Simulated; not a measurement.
Level of theory: DFT PBE, scalar-relativistic, plane waves, PAW. All cells share a 420 eV cutoff and Γ-centred k meshes spaced at most about 0.3 Å⁻¹ (2π included). No spin polarisation in the final relaxations.

Formation energies are uncorrected and refer to the elements' standard structures at the same level. The references include black phosphorus.

A relaxed structure of Al2Ga3P5 has 20.88 Å³/atom, −0.512 eV/atom against the elements, a gap of 1.58 eV on its mesh:

Space group I-4m2 (No. 119). a = 3.894 Å, b = 3.894 Å, c = 27.534 Å, α = 90.00°, β = 90.00°, γ = 90.00°
```csv
atom,site,symmetry,x,y,z
Al,4e,2mm.,0.5000,0.5000,0.3000
Ga,4e,2mm.,0.5000,0.5000,0.1000
Ga,2a,-4m2,0.0000,0.0000,0.0000
P,4f,2mm.,0.0000,0.5000,0.4500
P,4f,2mm.,0.5000,0.0000,0.3498
P,2c,-4m2,0.0000,0.5000,0.2500
```

Question: As takes the place of P on the same sites, and the cell is relaxed. What changes?

Answer: Al2Ga3As5 has a = 4.058 Å, c = 28.698 Å: 23.62 Å³/atom, −0.405 eV/atom against the elements, a gap of 0.73 eV on its mesh. The volume per atom changes by +13.2 % and the formation energy by +0.107 eV/atom (from unrounded values). The gap narrows by 0.85 eV. Covalent radii: P 1.07 Å, As 1.19 Å; electronegativities 2.19 and 2.18. The cell follows the size of the atom. Al has 4 As at 2.48 Å; Ga on a site of symmetry -4m2 has 4 As at 2.49 Å; around Ga on a site of symmetry 2mm lie 4 As at 2.49 Å; As on a site of symmetry 2mm has 4 Ga at 2.49 Å; 2 more sites not described.

```cif
data_structure
_symmetry_space_group_name_H-M 'P 1'
_symmetry_Int_Tables_number 1
_cell_length_a 14.6331
_cell_length_b 14.6331
_cell_length_c 14.6331
_cell_angle_alpha 164.061
_cell_angle_beta 164.061
_cell_angle_gamma 22.615
_cell_volume 236.24
loop_
_atom_site_label
_atom_site_type_symbol
_atom_site_fract_x
_atom_site_fract_y
_atom_site_fract_z
_atom_site_occupancy
Al1 Al 0.20015 0.20015 0.00000 1
Al2 Al 0.79985 0.79985 0.00000 1
Ga1 Ga 0.00000 0.00000 0.00000 1
Ga2 Ga 0.60019 0.60019 0.00000 1
Ga3 Ga 0.39981 0.39981 0.00000 1
As1 As 0.55009 0.05009 0.50000 1
As2 As 0.15048 0.65048 0.50000 1
As3 As 0.75000 0.25000 0.50000 1
As4 As 0.34952 0.84952 0.50000 1
As5 As 0.94991 0.44991 0.50000 1
```

The two cells were relaxed from separate starts that ended on the same group and sites; neither need be the stable form of its compound. Kohn–Sham gaps at this level usually fall short of measured ones. The reference forms of As and P are held partly by dispersion forces, which this level lacks.

Replacing P with As expands a and c in nearly the same proportion, so the layered ordering of Al and Ga on a zinc-blende-type framework survives almost without tetragonal distortion. The close match of the Al–As and Ga–As distances, 2.48 and 2.49 Å, fits this: the filled 3d shell screens the Ga nucleus poorly and keeps Ga about as small as Al, leaving little misfit strain between the layers.

With nearly equal electronegativities for P and As, the narrower gap is better explained by orbital energies and overlap than by a change in ionicity. The As 4p levels lie somewhat higher than P 3p, and the longer bonds reduce the bonding–antibonding separation, probably lowering the cation-s/anion-s antibonding conduction states in particular. Weaker overlap may also account for the less negative formation energy, though unequal errors in the elemental references could contribute to that difference. The gaps alone don't show whether the substitution changes the gap from indirect to direct, as it does between GaP and GaAs.

Of two of the runs behind this (PBE cell relaxation; inputs of 10 atoms), the shorter needed 2.7 min of wall time and the longer 5.2 min, on 4 threads of AMD EPYC (Zen 3) or Intel Xeon at 2.5 GHz (Skylake/Cascade Lake). Launch command: `dft run input.yaml --threads 4 --pin off --max-ram 8192MiB --backend cpu --events-out ev --progress --plain --runs-dir out`. The hosts were shared with other jobs. The program was a development build.
